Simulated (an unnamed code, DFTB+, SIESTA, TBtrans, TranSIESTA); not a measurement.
# Green-function transport: N2 in line between two C chains (relaxed at zero bias, lead layers held), part 3 of 6

Aim: how much does the transmission of N2 in line between two C chains (relaxed at zero bias, lead layers held) hang on the level of theory? The current runs along the third cell vector; the first and last atoms are layers of the leads.

SIESTA 5.4.2, the unnamed code, TranSIESTA 5.4.2, TBtrans 5.4.2 and DFTB+ 25.1 with libNEGF; PBE, numerical atomic orbitals (DZP), PseudoDojo norm-conserving files converted to PSML; other levels are named step by step (the session's first sound run).

So far, transmission at the Fermi level: step 3 (the same cell by plane waves) 1.85.

## Step 5: Self-consistent junction, 0 V, case PBE, DZP

This step: PBE, numerical atomic orbitals (DZP), PseudoDojo norm-conserving files converted to PSML; open system by non-equilibrium Green functions (TranSIESTA 5.4.2).

System of this step: N2 in line between two C chains as built, then relaxed. The cell holds 18 atoms: 16 C and 2 N. Its edges and angles: a = 9.000 Å, b = 9.000 Å, c = 22.852 Å, α = 90.0°, β = 90.0°, γ = 90.0°. Regions: left electrode layer, 6 atoms (6 C); scattering region, 6 atoms (4 C and 2 N); right electrode layer, 6 atoms (6 C). Vacuum lies along a and b. The structure's axis is c.

Now the junction itself. A periodic cycle gives a start, then the density is found from Green functions with open boundaries, summed on a complex contour that starts below the deepest valence shell.

File DEV.fdf:

```
SystemLabel DEV
NumberOfAtoms 18
NumberOfSpecies 2
%block ChemicalSpeciesLabel
  1 6 C
  2 7 N
%endblock ChemicalSpeciesLabel
LatticeConstant 1.0 Ang
%block LatticeVectors
  9.000000 0.000000 0.000000
  0.000000 9.000000 0.000000
  0.000000 0.000000 22.851800
%endblock LatticeVectors
AtomicCoordinatesFormat Ang
%block AtomicCoordinatesAndAtomicSpecies
  4.500000 4.500000 0.640000 1
  4.500000 4.500000 1.920000 1
  4.500000 4.500000 3.200000 1
  4.500000 4.500000 4.480000 1
  4.500000 4.500000 5.760000 1
  4.500000 4.500000 7.040000 1
  4.500000 4.500000 8.323226 1
  4.500000 4.500000 9.603877 1
  4.500000 4.500000 10.821261 2
  4.500000 4.500000 12.030537 2
  4.500000 4.500000 13.247927 1
  4.500000 4.500000 14.528571 1
  4.500000 4.500000 15.811800 1
  4.500000 4.500000 17.091800 1
  4.500000 4.500000 18.371800 1
  4.500000 4.500000 19.651800 1
  4.500000 4.500000 20.931800 1
  4.500000 4.500000 22.211800 1
%endblock AtomicCoordinatesAndAtomicSpecies
XC.Functional GGA
XC.Authors PBE
PAO.BasisSize DZP
PAO.EnergyShift 0.01 Ry
PAO.SplitNorm 0.15
Mesh.Cutoff 300 Ry
ElectronicTemperature 300 K
Spin non-polarized
MaxSCFIterations 200
SCF.MustConverge true
SCF.DM.Tolerance 0.002
SCF.H.Tolerance 0.03 eV
TS.SCF.DM.Tolerance 0.0001
TS.SCF.H.Tolerance 2.205e-04 Ry
SCF.Mixer.Method Pulay
SCF.Mixer.Weight 0.1
SCF.Mixer.History 10
WriteMullikenPop 1
%block kgrid.MonkhorstPack
  1 0 0 0.0
  0 1 0 0.0
  0 0 7 0.0
%endblock kgrid.MonkhorstPack
%block TS.Elecs
  Left
  Right
%endblock TS.Elecs
%block TS.Elec.Left
  HS ELEC.TSHS
  chemical-potential Left
  semi-inf-direction -A3
  electrode-position 1
  bulk true
  Eta 0.0001 eV
  Out-of-core true
  tbt.Out-of-core false
%endblock TS.Elec.Left
%block TS.Elec.Right
  HS ELEC.TSHS
  chemical-potential Right
  semi-inf-direction +A3
  electrode-position end -1
  bulk true
  Eta 0.0001 eV
  Out-of-core true
  tbt.Out-of-core false
%endblock TS.Elec.Right
%block TS.ChemPots
  Left
  Right
%endblock TS.ChemPots
%block TS.ChemPot.Left
  mu V/2
  contour.eq
    begin
      C-Left
      T-Left
    end
%endblock TS.ChemPot.Left
%block TS.Contour.C-Left
  part circle
  from -40.0 eV + V/2 to -10 kT + V/2
  points 25
  method g-legendre
%endblock TS.Contour.C-Left
%block TS.Contour.T-Left
  part tail
  from prev to inf
  points 10
  method g-fermi
%endblock TS.Contour.T-Left
%block TS.ChemPot.Right
  mu -V/2
  contour.eq
    begin
      C-Right
      T-Right
    end
%endblock TS.ChemPot.Right
%block TS.Contour.C-Right
  part circle
  from -40.0 eV - V/2 to -10 kT - V/2
  points 25
  method g-legendre
%endblock TS.Contour.C-Right
%block TS.Contour.T-Right
  part tail
  from prev to inf
  points 10
  method g-fermi
%endblock TS.Contour.T-Right
TS.Elecs.Neglect.Principal true
TS.Contours.Eq.Pole 2.5 eV
%block TS.Contours.nEq
  neq
%endblock TS.Contours.nEq
%block TS.Contour.nEq.neq
  part line
  from -|V|/2 - 5 kT to |V|/2 + 5 kT
  delta 0.02 eV
  method mid-rule
%endblock TS.Contour.nEq.neq
Diag.ParallelOverK true
SaveElectrostaticPotential true
DM.UseSaveDM true
SolutionMethod transiesta
TS.Voltage 0 eV
TS.SCF.dQ.Converge false
TS.Contours.nEq.Eta 0.005 eV
```

Run with:

```console
$ OMP_NUM_THREADS=1 siesta DEV.fdf > dzp.scf0.out
```

What it wrote:

```text
[set-up: chosen lines alone; mixer, timer, moment and ruler lines and repeats of a warning are left out throughout]
                           *  WELCOME TO SIESTA  *
reinit: Reading from file DEV.fdf
reinit: System Label: DEV
# WARNING: This information might be incomplete!
siesta: System type = chain
initatomlists: Number of atoms, orbitals, and projectors:     18   234   144
redata: Spin configuration                          = none
redata: Mesh Cutoff                                 =   300.0000 Ry
redata: Max. number of SCF Iter                     =      200
Total number of electrons:    74.000000
siesta: k-grid: Number of k-points = 4
ts: Voltage                                         =    0.0000 Volts
ts: Electronic temperature                          =  300.000000 K
ts: Solution method                                 =    BTD
ts:           >> Electrodes <<
ts: >> Left
ts:   Semi-infinite direction for electrode         = negative wrt. E3
ts:   Chemical shift                                =    0.000000 eV
ts:   Electronic temperature                        =  300.000000 K
ts:   Bulk H, S in electrode region                 =    T
ts: >> Right
ts:   Semi-infinite direction for electrode         = positive wrt. E3
ts:   Chemical shift                                =    0.000000 eV
ts:   Electronic temperature                        =  300.000000 K
ts:   Bulk H, S in electrode region                 =    T
ts:            >> Residual contour <<
ts:    Number of poles                              =   16
ts:          >> Equilibrium contour <<
 Left principal cell is perfect!
 Right principal cell is perfect!
Attempting to read DM, EDM from TSDE file... Failed...
Attempting to read DM from file... Failed...
transiesta: Initialization run using siesta
InitMesh: MESH = 96 x 96 x 240 = 2211840
InitMesh: Mesh cutoff (required, used) =   300.000   304.848 Ry
[...]
iscf     Eharris(eV)        E_KS(eV)     FreeEng(eV)     dDmax    Ef(eV) dHmax(eV)
   scf:    1    -3148.739778    -3150.236747    -3150.253365  1.932181 -5.986446 14.608927
   scf:    2    -3160.101807    -3157.242322    -3157.258941  0.037736 -6.043328  4.591692
   scf:    3    -3158.666546    -3158.022357    -3158.038977  0.011995 -5.855095  3.704844
   scf:    4    -3159.232182    -3158.781928    -3158.798547  0.033128 -5.336791  1.635550
   scf:    5    -3159.200213    -3159.041689    -3159.058308  0.040446 -4.827917  0.327967
   scf:    6    -3159.062858    -3159.056698    -3159.073317  0.003248 -4.811633  0.072010
   scf:    7    -3159.057947    -3159.057398    -3159.074017  0.001035 -4.810558  0.053373
   scf:    8    -3159.057976    -3159.057770    -3159.074389  0.001927 -4.819272  0.018646
SCF Convergence by DM+H criterion
max |DM_out - DM_in|         :     0.0019265932
max |H_out - H_in|      (eV) :     0.0186461651
SCF cycle converged after 8 iterations
[...]
*  WELCOME TO TRANSIESTA  *
[...]
transiesta: Charge distribution, target =     74.00000
Total charge                  [Q]  :     74.00000
Device                        [D]  :     24.10804
Left                          [E1] :    22.44835
Left                 / device [C1] :     1.68191
Right                         [E2] :    22.44836
Right                / device [C2] :     1.68190
Other                         [O]  :      1.63144
Excess charge                [dQ]  : -2.70006E-13
ts-q:         D        E1        C1        E2        C2         dQ
ts-q:    24.303    22.448     1.724    22.448     1.724  0.280E+00
[...]
iscf     Eharris(eV)        E_KS(eV)     FreeEng(eV)     dDmax    Ef(eV) dHmax(eV)
ts-scf:    1    -4399.222732    -4394.474288    -4394.474288  0.129130 -4.819272  2.067185
ts-q:    23.736    22.448     1.517    22.448     1.517 -0.702E+00
ts-scf:    2    -4356.179807    -4377.047880    -4377.047880  0.335983 -4.819272  4.904398
ts-q:    24.133    22.448     1.685    22.448     1.685  0.311E-01
ts-scf:    3    -4402.403142    -4390.236552    -4390.236552  0.262367 -4.819272  0.190985
ts-q:    24.100    22.448     1.676    22.448     1.676 -0.206E-01
ts-scf:    4    -4388.287444    -4389.274372    -4389.274372  0.019314 -4.819272  0.225563
ts-q:    24.118    22.448     1.681    22.448     1.681  0.865E-02
ts-scf:    5    -4390.230385    -4389.749300    -4389.749300  0.009033 -4.819272  0.030424
ts-q:    24.121    22.448     1.682    22.448     1.682  0.126E-01
ts-scf:    6    -4389.877420    -4389.812865    -4389.812865  0.001504 -4.819272  0.018149
ts-q:    24.120    22.448     1.682    22.448     1.682  0.122E-01
ts-scf:    7    -4389.801348    -4389.807160    -4389.807160  0.000500 -4.819272  0.010288
ts-q:    24.114    22.448     1.681    22.448     1.680  0.332E-02
ts-scf:    8    -4389.539641    -4389.674724    -4389.674724  0.002817 -4.819272  0.052879
ts-q:    24.121    22.448     1.682    22.448     1.682  0.131E-01
ts-scf:    9    -4389.995516    -4389.833925    -4389.833925  0.002929 -4.819272  0.016435
ts-q:    24.123    22.448     1.683    22.448     1.683  0.168E-01
ts-scf:   10    -4389.963646    -4389.898321    -4389.898321  0.001228 -4.819272  0.043491
ts-q:    24.120    22.448     1.682    22.448     1.682  0.111E-01
ts-scf:   11    -4389.710289    -4389.805111    -4389.805111  0.001743 -4.819272  0.003396
ts-q:    24.119    22.448     1.682    22.448     1.682  0.106E-01
ts-scf:   12    -4389.784322    -4389.794787    -4389.794787  0.000240 -4.819272  0.000791
ts-q:    24.119    22.448     1.682    22.448     1.682  0.107E-01
ts-scf:   13    -4389.800135    -4389.797441    -4389.797441  0.000052 -4.819272  0.000307
SCF Convergence by DM+H criterion
max |DM_out - DM_in|         :     0.0000519436
max |H_out - H_in|      (eV) :     0.0003066451
     Q(TS) - Q(dev)          :     0.0107365710
SCF cycle converged after 13 iterations
[...]
siesta: E_KS(eV) =            -3159.3697
[...]
Max    0.605881    constrained
[...]
Max    0.238655    constrained
[...]
transiesta: Charge distribution, target =     74.00000
Total charge                  [Q]  :     74.01074
Device                        [D]  :     24.11931
Left                          [E1] :    22.44835
Left                 / device [C1] :     1.68164
Right                         [E2] :    22.44836
Right                / device [C2] :     1.68163
Other                         [O]  :      1.63144
Excess charge                [dQ]  :  1.07366E-02
[...]
siesta: Final energy (eV):
siesta:  Band Struct. =   -1019.481590
siesta:       Kinetic =    2151.444139
siesta:       Hartree =    4172.866656
siesta:         Edftu =       0.000000
siesta:       Eso     =       0.000000
siesta:    Ext. field =       0.000000
siesta:         Exch. =    -994.037295
siesta:         Corr. =     -88.414212
siesta:     Bulk bias =       0.000000
siesta:   Exch.-corr. =   -1082.451507
siesta:  Ion-electron =  -10335.285736
siesta:       Ion-ion =    1934.056775
siesta:       Ekinion =       0.000000
siesta: D3 dispersion =       0.000000
siesta:         Total =   -3159.369673
ts:         E-dN  =       0.000000
ts:     Band Stru =    -422.471600
ts:       Kinetic =     859.619952
ts:      Ion-elec =  -10273.889317
ts:         Total =   -4389.797441
siesta:         Fermi =      -4.819272
siesta: Atomic forces (eV/Ang):
siesta:      1    0.000000    0.000000    0.049722
siesta:      2    0.000000   -0.000000   -0.074804
siesta:      3    0.000000   -0.000000    0.052457
siesta:      4   -0.000000    0.000000   -0.113932
siesta:      5   -0.000000   -0.000000   -0.076146
siesta:      6   -0.000000   -0.000000    0.605881
siesta:      7    0.000000    0.000000   -0.238149
siesta:      8   -0.000000   -0.000000    0.147326
siesta:      9   -0.000000    0.000000   -0.210656
siesta:     10    0.000000    0.000000    0.211102
siesta:     11   -0.000000    0.000000   -0.148205
siesta:     12    0.000000    0.000000    0.238655
siesta:     13    0.000000   -0.000000   -0.605867
siesta:     14    0.000000    0.000000    0.076016
siesta:     15    0.000000    0.000000    0.114006
siesta:     16   -0.000000   -0.000000   -0.052505
siesta:     17    0.000000    0.000000    0.074828
siesta:     18   -0.000000   -0.000000   -0.049731
siesta: ----------------------------------------
siesta:    Tot   -0.000000    0.000000   -0.000000
[...]
WARNING: BASIS_ENTHALPY and BASIS_HARRIS_ENTHALPY files are deprecated. They will be removed in future releases.
[...]
Mulliken Atomic Populations:
Atom #   charge [q] valence [e]  Species
     1    -0.004368    4.004368  C
     2    -0.004033    4.004033  C
     3    -0.009880    4.009880  C
     4    -0.010873    4.010873  C
     5    -0.036658    4.036658  C
     6    -0.039085    4.039085  C
     7    -0.072826    4.072826  C
     8    -0.276123    4.276123  C
     9     0.448480    4.551520  N
    10     0.448469    4.551531  N
    11    -0.276120    4.276120  C
    12    -0.072825    4.072825  C
    13    -0.039084    4.039084  C
    14    -0.036659    4.036659  C
    15    -0.010873    4.010873  C
    16    -0.009880    4.009880  C
    17    -0.004033    4.004033  C
    18    -0.004368    4.004368  C
--------------------
 Total    -0.010737
[...]
dhscf: Vacuum level (max, mean) =   -0.103151   -0.349325 eV
[...]
InitMesh               1       0.022       0.022     0.04
[...]
Job completed
Job completed
```

This step gave:

| Item | Value |
| --- | --- |
| orbitals | 234 |
| excess charge of the open region | 0.0107 e |

The open region is not held to a fixed charge; it ends 0.011 electron over neutrality, which is small.

[end of part 3 of 6]

[Logs are printed without paths, hosts, clocks, repeated set-up lines and the standing remarks that a program may print on its own settings, such as how far it seeks lower states.]

[Hosts, paths, dates, database ids (printed as entryN), source tags and the programs' standing remarks are cut or masked in the printed files.]

[The hand estimate by Mott's formula is printed only where it lies within 25 % of the full integral.]
